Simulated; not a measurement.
The elements of this relaxed trial crystal are hidden behind letters.

```
lattice vectors (Å)
   4.4640    0.0000    0.0000
   0.0000    4.4640    0.0000
   0.0000    0.0000   12.5594
fractional positions
X 0.5000 0.0000 0.8613
X 0.0000 0.5000 0.1387
X 0.5000 0.0000 0.3800
X 0.0000 0.5000 0.6200
Z 0.0000 0.0000 0.0000
Q 0.5000 0.5000 0.2596
Q 0.0000 0.0000 0.5000
Q 0.5000 0.5000 0.7404
```

The calculation used an electronic-structure code, DFT PBE, scalar-relativistic, plane waves, PAW. Settings of the last relaxation (8-atom cell): 420 eV, 8×8×4 k points, Gaussian smearing of 0.02 eV, no spin polarisation.

* Space group: P-4m2 (No. 115)
* Conventional cell: a = 4.464 Å, c = 12.559 Å
* Volume per atom: 31.28 Å³
* Density: 5.40 g/cm³
* Energy over the elements: −0.581 eV/atom
* Gap on the 8×8×4 mesh of the 8-atom cell: 0.38 eV

Energies are uncorrected and count from the elements' standard states at the same level.

Task: X is a d-block element of period 5, Z is a p-block element of period 5 and Q is a p-block element of period 4. Which elements are they?

Result: X = Cd, Z = Te, Q = Se, so the formula is Cd4TeSe3. Density times volume gives a mean mass of 5.40 × 31.28/1.6605 = 101.7 u per atom, and this set has 101.8 u. Cd on its first site has 2 Se at 2.70 Å and 2 Te at 2.83 Å; Te has 4 Cd at 2.83 Å; around Se on a site of symmetry 2mm lie 4 Cd at 2.70 Å; 2 more sites not described. Other sets within the hints have nearly the same mass, so mass alone doesn't settle it; this one was computed.

These runs have no spin–orbit coupling, which can matter for Te. Kohn–Sham gaps at this level usually fall short of measured ones. The missing spin–orbit coupling can work the other way here. A later test with randomly moved atoms came back to the same energy, though modes that don't fit the test's cell weren't probed.

Wall-clock times with 8 atoms in the input, where recorded: PBE single point, 3.5 s; PBE cell relaxation, 29 s. They ran on 4 threads of Intel Xeon 6975P-C (Granite Rapids). Launch command: `dft run input.yaml --threads 4 --pin off --max-ram 8192MiB --backend cpu --events-out ev --progress --plain --runs-dir out`. The times give a sense of scale, and aren't a controlled comparison. The hosts were shared, so the times are rough. The program was a development build.
